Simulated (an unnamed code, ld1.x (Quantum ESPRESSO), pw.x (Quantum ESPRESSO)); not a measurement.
# pw.x on sc Os: one setting changed

Potential: PAW, ld1.x (Quantum ESPRESSO) 7.5, PBEsol; core [Kr] 4d10 4f14 5s2, reference 5p6 5d6 6s2 6p0; waves: 6s (bound): rcut 2.40, rcutus 2.75 bohr; 6s channel at 0.45 Ry: rcut 2.40, rcutus 2.75 bohr; 5p (bound): rcut 1.55, rcutus 1.60 bohr; 6p (bound, empty): rcut 1.55, rcutus 1.60 bohr; 5d (bound): rcut 2.05, rcutus 2.30 bohr; 5d channel at 1.9 Ry: rcut 2.05, rcutus 2.30 bohr; 5f channel at -0.1 Ry: rcut 1.60, rcutus 2.20 bohr; 5f channel at 0.3 Ry: rcut 1.60, rcutus 2.20 bohr; local part: all-electron potential smoothed inside 2.75 bohr (lloc = -2); core correction: Bessel-smoothed model core, default radius (core density twice the valence density); augmentation: PSQ, inside the norm-conserving radii.

The reference run (k-mesh 13³, cutoffs 75/600 Ry, Fermi–Dirac 0.01 Ry, mixing_beta 0.4, conv_thr 1e-9, no spin) gives 2.96 GPa at 16.223 Å³/atom, where all-electron LAPW gives -0.01 GPa. This run, with its own iteration cap, changes k-mesh points per axis to 1, a wrong or extreme entry chosen on purpose.

```
&control
  calculation='scf', prefix='x', pseudo_dir='./', outdir='./tmp', tstress=.true., disk_io='none'
/
&system
  ibrav=0, nat=1, ntyp=1, ecutwfc=75, ecutrho=600, nbnd=15,
  occupations='smearing', smearing='fd', degauss=0.01
/
&electrons
  conv_thr=1e-09, mixing_beta=0.4, electron_maxstep=70
/
ATOMIC_SPECIES
Os 1.0 Os.UPF
CELL_PARAMETERS angstrom
  2.53149490 0.00000000 0.00000000
  0.00000000 2.53149490 0.00000000
  0.00000000 0.00000000 2.53149490
ATOMIC_POSITIONS crystal
Os 0.0000 0.0000 0.0000
K_POINTS automatic
1 1 1 0 0 0
```

```bash
pw.x < Os.scf.in > Os.scf.out
```

Task: How does the run end?

Result: It converges in 10 iterations; the free energy moves by -7.95 eV/atom and the pressure by +38.60 GPa. The result is not a property of the crystal.

```
Message from routine setup:
     using ibrav=0 with symmetry is DISCOURAGED, use correct ibrav instead
     lattice parameter (alat)  =       4.7838  a.u.
     unit-cell volume          =     109.4782 (a.u.)^3
     number of electrons       =        14.00
     number of Kohn-Sham states=           15
     kinetic-energy cutoff     =      75.0000  Ry
     charge density cutoff     =     600.0000  Ry
     scf convergence threshold =      1.0E-09
     Exchange-correlation= SLA  PW   PSX  PSC
     number of k points=     1  Fermi-Dirac smearing, width (Ry)=  0.0100
     iteration #  1     ecut=    75.00 Ry     beta= 0.40
     total energy              =    -775.28476688 Ry
     estimated scf accuracy    <       0.15743080 Ry
     iteration #  2     ecut=    75.00 Ry     beta= 0.40
     total energy              =    -775.31219534 Ry
     estimated scf accuracy    <       0.05163262 Ry
     iteration #  3     ecut=    75.00 Ry     beta= 0.40
     total energy              =    -775.31514634 Ry
     estimated scf accuracy    <       0.00033303 Ry
     iteration #  4     ecut=    75.00 Ry     beta= 0.40
     total energy              =    -775.31569757 Ry
     estimated scf accuracy    <       0.00004455 Ry
     iteration #  5     ecut=    75.00 Ry     beta= 0.40
     total energy              =    -775.31569902 Ry
     estimated scf accuracy    <       0.00001123 Ry
     iteration #  6     ecut=    75.00 Ry     beta= 0.40
     total energy              =    -775.31569953 Ry
     estimated scf accuracy    <       0.00000019 Ry
     iteration #  7     ecut=    75.00 Ry     beta= 0.40
     total energy              =    -775.31569964 Ry
     estimated scf accuracy    <       0.00000002 Ry
     iteration #  8     ecut=    75.00 Ry     beta= 0.40
     total energy              =    -775.31569963 Ry
     estimated scf accuracy    <          3.4E-09 Ry
     iteration #  9     ecut=    75.00 Ry     beta= 0.40
     total energy              =    -775.31569962 Ry
     estimated scf accuracy    <          1.9E-09 Ry
     iteration # 10     ecut=    75.00 Ry     beta= 0.40
     the Fermi energy is    21.9850 ev
!    total energy              =    -775.31569963 Ry
     estimated scf accuracy    <          4.5E-10 Ry
     smearing contrib. (-TS)   =      -0.03819085 Ry
     The total energy is F=E-TS. E is the sum of the following terms:
     one-electron contribution =      -8.35678045 Ry
     hartree contribution      =      27.44012181 Ry
     xc contribution           =    -115.01304529 Ry
     ewald contribution        =    -116.24787420 Ry
     one-center paw contrib.   =    -563.09993065 Ry
     convergence has been achieved in  10 iterations
          total   stress  (Ry/bohr**3)                   (kbar)     P=      415.57
     Message from routine punch:
     Nothing written, as per user request (disk_io='none')
```

The run took about 17 s on one core of a shared host (Neoverse-V2, 96 threads, 742 GiB, load 87).
